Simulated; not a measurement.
## As started on a C site in zincblende SiC, 64 atoms, charge 0

All numbers come from an electronic-structure code (PAW, plane waves, no spin–orbit coupling) at the single k point (¼, ¼, ¼) without its symmetry partners. The atoms were relaxed with PBEsol in a fixed cell; other functionals are single points on those atoms unless said otherwise. The valence top and gap of the host come from its small cell on a dense mesh, with the band extrema sought between the mesh points, lined up by the mean potential, PBEsol gap 1.24 eV, r²SCAN gap 1.71 eV.

Relaxed structure:

```
CELL_PARAMETERS angstrom
8.71371 0.00000 0.00000
0.00000 8.71371 0.00000
0.00000 0.00000 8.71371
ATOMIC_POSITIONS crystal
Si 0.99974 0.99941 0.99950
Si 0.00246 0.00206 0.49864
Si 0.00248 0.49858 0.00213
Si 0.00086 0.49907 0.49911
Si 0.49892 0.00214 0.00218
Si 0.49945 0.00050 0.49921
Si 0.49937 0.49910 0.00068
Si 0.47861 0.47831 0.47841
Si 0.25017 0.24982 0.99941
Si 0.24739 0.24701 0.49862
Si 0.24749 0.75054 0.00209
Si 0.24916 0.75023 0.49902
Si 0.75087 0.24722 0.00212
Si 0.75060 0.24889 0.49908
Si 0.75066 0.75038 0.00051
Si 0.77124 0.77090 0.47861
Si 0.25018 0.99933 0.24990
Si 0.24751 0.00200 0.75059
Si 0.24735 0.49851 0.24715
Si 0.24925 0.49896 0.75032
Si 0.75078 0.00210 0.24724
Si 0.75067 0.00044 0.75048
Si 0.75048 0.49895 0.24896
Si 0.77124 0.47849 0.77104
Si 0.99963 0.24984 0.24990
Si 0.00242 0.24715 0.75054
Si 0.00235 0.75046 0.24721
Si 0.00076 0.75033 0.75039
Si 0.49884 0.24706 0.24722
Si 0.49935 0.24892 0.75035
Si 0.49927 0.75026 0.24902
Si 0.47887 0.77089 0.77096
C 0.12519 0.12487 0.12494
C 0.12519 0.12490 0.62494
C 0.12519 0.62486 0.12498
C 0.12522 0.62494 0.62501
C 0.62519 0.12479 0.12497
C 0.62521 0.12491 0.62496
C 0.62526 0.62492 0.12494
C 0.37477 0.37448 0.12474
C 0.37018 0.36986 0.62548
C 0.37480 0.87524 0.12519
C 0.37031 0.88003 0.62442
C 0.87561 0.37443 0.12519
C 0.88028 0.36997 0.62440
C 0.87567 0.87534 0.12488
C 0.88019 0.87980 0.62579
C 0.37477 0.12470 0.37450
C 0.37475 0.12511 0.87537
C 0.37019 0.62544 0.36995
C 0.37033 0.62426 0.88002
C 0.87558 0.12510 0.37455
C 0.87568 0.12473 0.87538
C 0.88033 0.62431 0.37007
C 0.88016 0.62575 0.87993
C 0.12501 0.37445 0.37457
C 0.12545 0.37445 0.87532
C 0.12550 0.87528 0.37453
C 0.12511 0.87532 0.87545
C 0.62582 0.36989 0.36988
C 0.62457 0.36990 0.88006
C 0.62459 0.87994 0.37010
C 0.62614 0.87982 0.87987
As 0.62493 0.62458 0.62469
```

Chemical potentials μ are those of reference phases of the elements at zero temperature by the same functional (the usual solids, diamond for C, grey Sn, and the molecules H2, N2, O2, F2, Cl2, Br2 and S8).

| functional | E(defect) − E(host) − Σ nμ + q·E_VBM (eV) | monopole (eV) | alignment (eV) | formation energy at E_F = VBM (eV) | moment (μB) | wall time, shared host |
| --- | --- | --- | --- | --- | --- | --- |
| PBEsol | 3.65 | 0.00 | 0.00 | 3.65 | 1.0 | 41 s on 7 threads of Neoverse-V2 (relaxation) |

Estimate the formation energy and moment that r²SCAN gives on these atoms.

4.26 eV at E_F = VBM, moment 1.0 μB.

r²SCAN one-electron levels near the gap (the ten most localised at most), from the host's valence top:

```
level (eV)  spin  filling  atoms sharing it  element of the atom with most weight
     -0.01    up     1.00              31.0                                spread
      0.00  down     1.00              30.9                                spread
      0.00    up     1.00              31.0                                spread
      0.00  down     1.00              31.0                                spread
```

All elements are taken at their own reference at once; growth conditions shift these energies, within the limits that competing phases set.

One k point and a cell of this size can leave errors of several tenths of an eV in such numbers.

Arsenic stays essentially at the centre of the carbon site, with its silicon neighbours pushed outwards almost equally. The high formation energy, 3.65 eV in PBEsol and 4.26 eV in r²SCAN, fits the poor match: arsenic is much larger than carbon, and strong, short Si–C bonds give way to weaker As–Si bonds held under compression by the stiff lattice. The larger r²SCAN value probably reflects in part its wider gap, which raises the cost of occupying a conduction state.

Arsenic brings one valence electron more than carbon. Four bonds to silicon use the rest, and the surplus electron accounts for the moment of 1.0 μB, which therefore needn't signal a local moment on arsenic. The listed states are spread valence states of the host, with no localised deep level among them. This suggests donor behaviour of the effective-mass kind, but doesn't give a binding energy. Size arguments favour the roomier silicon site for arsenic, a preference that this calculation on the carbon site alone can't test.
